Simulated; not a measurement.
TiAs:

```
Ti As
1.0
     3.19461    0.00000    0.00000
     0.00000    3.19461    0.00000
     0.00000    0.00000    3.19461
Ti As
1 1
Direct
  0.50000 0.50000 0.50000
  0.00000 0.00000 0.00000
```

The cell was built by a generator and needn't be a form met in nature.

| Item | Value |
| --- | --- |
| Program | unnamed code |
| Task | relaxation of cell and atoms |
| Functional | B3LYP |
| Potentials or basis | built-in PAW |
| Cutoff | 420 eV (not typed: the program's choice for these potentials) |
| k mesh | 4 × 4 × 4 |
| Occupations | fermi-dirac, width 0.05 eV |
| Spin | no spin polarisation |

At the start: volume 16.30 Å³/atom.

Problem. Where does the relaxation end?

Solution. It ends after 5 steps and the volume is 16.60 Å³/atom (+1.8 %); space group Pm-3m (No. 221, to 0.05 Å).

The path:
| step | energy change (eV) | largest force (eV/Å) | volume (Å³) |
| --- | --- | --- | --- |
| 1 | 0.0000 | 0.0000 | 32.60 |
| 2 | -0.0014 | 0.0000 | 33.68 |
| 3 | -0.0041 | 0.0000 | 33.22 |
| 4 | -0.0041 | 0.0000 | 33.20 |
| 5 | -0.0044 | 0.0000 | 33.20 |

Final structure:
```yaml
crystal:
  lattice:
    - [3.21408, 0.00000, 0.00000]
    - [0.00000, 3.21408, 0.00000]
    - [0.00000, 0.00000, 3.21408]
  atoms:
    - { symbol: Ti, position: [0.50000, 0.50000, 0.50000] }
    - { symbol: As, position: [0.00000, 0.00000, 0.00000] }
```

Caveat: the k mesh is coarse (spacing up to 0.49 Å⁻¹), so the values aren't converged, least of all with exact exchange; the plane-wave basis is chosen anew once the cell has moved, so the energies of steps on either side of that aren't comparable; the PAW data sets come from PBE, with cores solved anew for the run's functional, which leaves a small shift of forces and pressure.

Time and hardware: a run of the B3LYP cell relaxation behind this (2 atoms in its input) took 70 s of wall time on 2 threads of AMD EPYC (Zen 3), with a peak memory of 0.75 GiB. The command was `dft run input.yaml --threads 2 --pin off --max-ram 5632MiB --backend cpu --events-out ev --progress --plain --runs-dir out`. The host was shared, and the program was a development build.
